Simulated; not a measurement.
# SrAl2B2O7 — electric field gradients

The cell is a COD entry whose atoms were relaxed with PBE, the cell held.

Space group R32:H (No. 155); a = 4.9036, c = 23.9346 Å, γ = 120.00°.

```csv
site,Wyckoff,site symmetry,x,y,z
Sr,3a,32,0.0000,0.0000,0.0000
Al,6c,3.,0.0000,0.0000,0.5700
B,6c,3.,0.0000,0.0000,0.7349
O6,3b,32,0.0000,0.0000,0.5000
O7,18f,1,0.7194,0.0831,0.6009
```

One atom of each set is listed; the run and its k-mesh use a cell of 12 atoms with edges of 8.47, 8.47, 8.47 Å.

All values are calculated (DFT, r2SCAN, plane waves and PAW, scalar-relativistic, 500 eV cutoff, Γ-centred 5×5×5 k-points, Fermi–Dirac smearing 0.02 eV), not measured.

C_Q = eQV_zz/h, which is 24.18 MHz for Q = 1 b and V_zz = 10²¹ V/m²; η = (V_xx − V_yy)/V_zz.

⁸⁷Sr: I = 9/2, Q = 305.0 mb; ²⁷Al: I = 5/2, Q = 146.6 mb; ¹¹B: I = 3/2, Q = 40.59 mb; 17O: I = 5/2, Q = -25.58 mb. Nuclear quadrupole moments: year-2017 set (Pyykkö).

| site | atoms | first shell | V_xx, V_yy, V_zz (10²¹ V/m²) | η | C_Q (MHz) |
| --- | --- | --- | --- | --- | --- |
| Sr | 1 | 6 O at 2.52 Å | 3.19, 3.19, -6.37 | 0.00 | -47.0 |
| Al | 2 | 4 O at 1.68–1.78 Å | 1.53, 1.53, -3.05 | 0.00 | -10.8 |
| B | 2 | 3 O at 1.38 Å | -1.35, -1.35, 2.70 | 0.00 | 2.65 |
| O6 | 1 | 2 Al at 1.68 Å, angle 180° | -2.10, -2.10, 4.19 | 0.00 | -2.59 |
| O7 | 6 | 1 B at 1.38 Å, 1 Al at 1.78 Å, angle 134°; also 2 Sr at 2.52–3.33 Å | -0.63, -6.16, 6.79 | 0.82 | -4.20 |

An axis of threefold or higher order runs through Sr, Al, B and O6, so V_zz lies along it and η is zero.

Without spin–orbit coupling (the program notes it for Sr) the gradients can shift by some per cent, and by up to a factor of two, as the program warns. With these PAW files V_zz is typically within 2 to 3 % of all-electron values, but misses above 10 % occur on Al.

Hardware: 1 thread of Arm Neoverse V1 (aarch64; 8 cores open to the job, memory cap 2.5 GiB, no GPU), a shared host with a load of 0.6 a core. Wall time 44 s, CPU time 44 s, peak memory 0.74 GiB.
